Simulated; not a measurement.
# Notes on Ba2ZnMoO6

```
O Ba Mo Zn
1.0
     0.00000    4.11358    4.11358
     4.11358    0.00000    4.11358
     4.11358    4.11358    0.00000
O Ba Mo Zn
6 2 1 1
Direct
  0.73600 0.26400 0.26400
  0.26400 0.73600 0.26400
  0.26400 0.73600 0.73600
  0.73600 0.26400 0.73600
  0.26400 0.26400 0.73600
  0.73600 0.73600 0.26400
  0.25000 0.25000 0.25000
  0.75000 0.75000 0.75000
  0.50000 0.50000 0.50000
  0.00000 0.00000 0.00000
```

Method: r2SCAN, no spin polarisation; PAW, plane waves to 500 eV, 6×6×6 Γ-centred mesh, fermi-dirac occupations (width 0.1 eV), atoms fixed.

Question: Give the Bader charges.

Answer: Bader charges in e: Ba +1.62, Zn +1.38, Mo +2.81, O -1.24. In the mean Mo gives up most and O takes most.

Question: What do density and ELF say about some of the short contacts?

Answer: O–Mo at 1.94 Å: least valence density 0.97 e/Å³ and ELF 0.27 there. O–Zn at 2.17 Å: least valence density 0.36 e/Å³ and ELF 0.12 there. Ba–O at 2.91 Å: least valence density 0.14 e/Å³ and ELF 0.07 there, a closed-shell (ionic or weak) contact. These are pseudo-fields; inside the PAW spheres they differ from the all-electron ones.

Question: Which atom feels the largest force, and which way?

Answer: The largest is on O2 (and as large on other atoms): 0.11 eV/Å, components (0.00, 0.11, 0.00). It makes 0° with the line to a nearest neighbour, Mo9 at 1.94 Å, pointing towards it.

Question: Which orbitals make up the band edges?

Answer: Within 0.7 eV of the edges, the states project mainly on O p (94 %) below the gap and on Mo d (57 %) and O p (35 %) above it.

Question: What is the band gap?

Answer: The gap is 2.56 eV, indirect (the least direct gap found is 2.61 eV).

Origin: a known structure type with other elements, at an estimated volume, so it need not be a known compound.

The run behind this (10 atoms in its input) took 1.7 min (wall time) on one thread (processor not recorded). The program was a development build.
